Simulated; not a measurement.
Theory: DFT PBE, scalar-relativistic, plane waves, PAW. Several structures of SnPtSe₃ were relaxed, and the powder pattern of one of them was computed from 10° to 70° in 2θ (λ = 1.5406 Å; lines under 1 % are left out).

Cu Kα1 powder pattern (kinematic, no thermal factors).
```
2θ (°)  relative intensity
 17.69                  44
 25.12                  89
 30.90                  17
 35.83                 100
 40.23                  23
 44.26                  40
 51.57                  70
 54.95                  12
 58.20                  18
 61.34                   7
 64.38                  24
 67.35                   5
```

Task: Which structure gives it?
A.

Space group P6/mmm (No. 191). a = 5.686 Å, b = 5.686 Å, c = 5.152 Å, α = 90.00°, β = 90.00°, γ = 120.00°
```
atom  site  symmetry       x       y       z
  Sn    1b     6/mmm  0.0000  0.0000  0.5000
  Pt    1a     6/mmm  0.0000  0.0000  0.0000
  Se    3f       mmm  0.5000  0.0000  0.0000
```

B.

Space group P6_3/mmc (No. 194). a = 5.642 Å, b = 5.642 Å, c = 10.290 Å, α = 90.00°, β = 90.00°, γ = 120.00°
| atom | site | symmetry | x | y | z |
| --- | --- | --- | --- | --- | --- |
| Sn | 2a | -3m. | 0.0000 | 0.0000 | 0.0000 |
| Pt | 2d | -6m2 | 0.3333 | 0.6667 | 0.7500 |
| Se | 6h | mm2 | 0.1679 | 0.3358 | 0.2500 |

C.

Space group P-62m (No. 189). a = 5.944 Å, b = 5.944 Å, c = 5.097 Å, α = 90.00°, β = 90.00°, γ = 120.00°
```
atom  site  symmetry       x       y       z
  Sn    1a      -62m  0.0000  0.0000  0.0000
  Pt    1b      -62m  0.0000  0.0000  0.5000
  Se    3f       m2m  0.4458  0.0000  0.0000
```

D.

Space group Pm-3m (No. 221). a = 5.009 Å, b = 5.009 Å, c = 5.009 Å, α = 90.00°, β = 90.00°, γ = 90.00°
```csv
atom,site,symmetry,x,y,z
Sn,1a,m-3m,0.0000,0.0000,0.0000
Pt,1b,m-3m,0.5000,0.5000,0.5000
Se,3c,4/mm.m,0.5000,0.5000,0.0000
```

Result: D. Its strongest line, at 2θ = 35.83°, has d = λ/(2 sin θ) = 2.504 Å and is the (2 0 0) reflection of the conventional Pm-3m cell with a = 5.009 Å. The others have their strongest lines at 18.0° (A); 37.8° (B); 17.2° (C).

The cells needn't be stable.
